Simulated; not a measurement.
## ReCl3, a known structure type with other elements, at an estimated volume

```xyz
8
Lattice="5.6495 0.0000 0.0000 0.0000 5.6495 0.0000 0.0000 0.0000 5.6495" Properties=species:S:1:pos:R:3 pbc="T T T"
Re    0.0000    0.0000    0.0000
Re    2.8247    2.8247    2.8247
Cl    1.4124    0.0000    2.8247
Cl    2.8247    4.2371    0.0000
Cl    4.2371    0.0000    2.8247
Cl    2.8247    1.4124    0.0000
Cl    0.0000    2.8247    4.2371
Cl    0.0000    2.8247    1.4124
```

Level: PBE, no spin polarisation; 420 eV; 6×6×6 Γ-centred mesh; fermi-dirac occupations (width 0.0725 eV); the program, fixed geometry.

Formation energy: 1.50 eV an atom against the elements' usual phases (free molecules for gases, crystals otherwise, with no correction for O₂ or N₂), so at this geometry it isn't bound against them. Relaxing would lower it.
Stress: The pressure is -9.2 GPa (compression positive), so with the atoms held at these fractions the cell would first shrink.
Electronic structure: It is a metal, with about 22 states/eV a cell as the mean within 0.25 eV of the Fermi level, mostly Re d (75 %) and Cl p (24 %).
Contacts: Cl–Cl at 2.82 Å: least valence density 0.20 e/Å³ and ELF 0.12 there. Re–Cl at 3.16 Å: least valence density 0.15 e/Å³ and ELF 0.18 there. Both are smooth PAW fields, read partly inside the augmentation spheres.
Charges: Bader charges in e: Re +1.15, Cl -0.38. In the mean Re gives up most and Cl takes most.

Origin: a known structure type with other elements, at an estimated volume, so it need not be a known compound. Caveats: many states at the Fermi level without spin polarisation, so a magnetic state may lie lower; correlation that this level lacks may open a gap in such a compound.

The run behind this (8 atoms in its input) took 52 s (wall time) on one thread (processor not recorded). The program was a development build.
